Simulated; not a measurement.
## Ba2Nb2SiN2 under compression: one row to predict

The structure comes from a generated guess, relaxed at this level; another structure or a mixture of phases may lie lower.

Method: DFT PBE, scalar-relativistic, plane waves, PAW. Settings of the last relaxation (7-atom cell): 420 eV, 12×12×4 k points, Gaussian smearing of 0.10 eV, no spin polarisation.

Space group P-3m1 (No. 164). a = 4.395 Å, b = 4.395 Å, c = 12.281 Å, α = 90.00°, β = 90.00°, γ = 120.00°
```json
{"atom": "Ba", "site": "2c", "symmetry": "3m.", "x": "0.0000", "y": "0.0000", "z": "0.2172"}
{"atom": "Nb", "site": "2d", "symmetry": "3m.", "x": "0.3333", "y": "0.6667", "z": "0.5676"}
{"atom": "Si", "site": "1b", "symmetry": "-3m.", "x": "0.0000", "y": "0.0000", "z": "0.5000"}
{"atom": "N", "site": "2d", "symmetry": "3m.", "x": "0.3333", "y": "0.6667", "z": "0.7188"}
```

The cell was set to several volumes, with shape and atoms relaxed at each where symmetry leaves them free. Pressure is positive in compression, and energies count from the lowest row. No row has a gap on its mesh.

| row | V (Å³/atom) | P (GPa) | ΔE (meV/atom) |
| --- | --- | --- | --- |
| 1 | 25.827 | 3.05 | 27.9 |
| 2 | 26.707 | 2.01 | 14.2 |
| 3 | 27.588 | ? | ? |
| 4 | 28.468 | 0.49 | 1.3 |
| 5 | 29.348 | 0.00 | 0.0 |
| 6 | 30.229 | -0.28 | 0.8 |
| 7 | 31.109 | -0.51 | 2.9 |
| 8 | 32.283 | -0.62 | 7.0 |

**Question.** Find B = −V·ΔP/ΔV from rows 4 and 6 and from rows 1 and 2, and from the two its slope B′ and its value B0 at zero pressure.

**Answer.** Rows 4 and 6 give −(28.468 + 30.229)/2 × (-0.28 − (0.49))/(30.229 − 28.468) = 12.8 GPa at a mean pressure of 0.10 GPa. Rows 1 and 2 give −(25.827 + 26.707)/2 × (2.01 − (3.05))/(26.707 − 25.827) = 31.0 GPa at a mean pressure of 2.53 GPa. So B′ = (31.0 − 12.8)/(2.53 − (0.10)) = 7.49 and B0 = 12.8 − 7.49 × (0.10) = 12.1 GPa. A third-order Birch–Murnaghan fit to all the energies gives B0 = 12.2 GPa and B′ = 11.5.

**Question.** Estimate the pressure and energy of row 3.

**Answer.** From row 5, V0 = 29.348 × (1 + (0.00)/12.1) = 29.348 Å³/atom. Murnaghan's form P = (B0/B′)·[(V0/V)^B′ − 1] gives (12.1/7.49) × [(29.348/27.588)^7.49 − 1] = 0.95 GPa; the computed pressure is 1.16 GPa, so the estimate is off by -0.21 GPa. The work of compression from row 4, with the mean of the two pressures, gives ΔE = 1.3 + (0.95 + 0.49)/2 × (28.468 − 27.588)/160.2 × 1000 = 5.3 meV/atom (1 eV/Å³ = 160.2 GPa); the computed value is 5.7 meV/atom.

The cell is a metal run without spin; a magnetic state may lie lower. All volumes keep the k mesh of the relaxed cell. A later test with randomly moved atoms came back to the same energy, though modes that don't fit the test's cell weren't probed.

Wall-clock times with 7 atoms in the input, where recorded: PBE cell relaxation (2 runs), 81 s to 4.9 min each; PBE fixed-volume relaxation (7 runs), 2.9 to 5.2 min each. They ran on one thread of Arm Neoverse V1. Launch command: `dft run input.yaml --threads 1 --pin off --max-ram 2560MiB --backend cpu --events-out ev --progress --plain --runs-dir out`. This isn't a like-for-like benchmark. The hosts were shared with other jobs. The program was a development build.
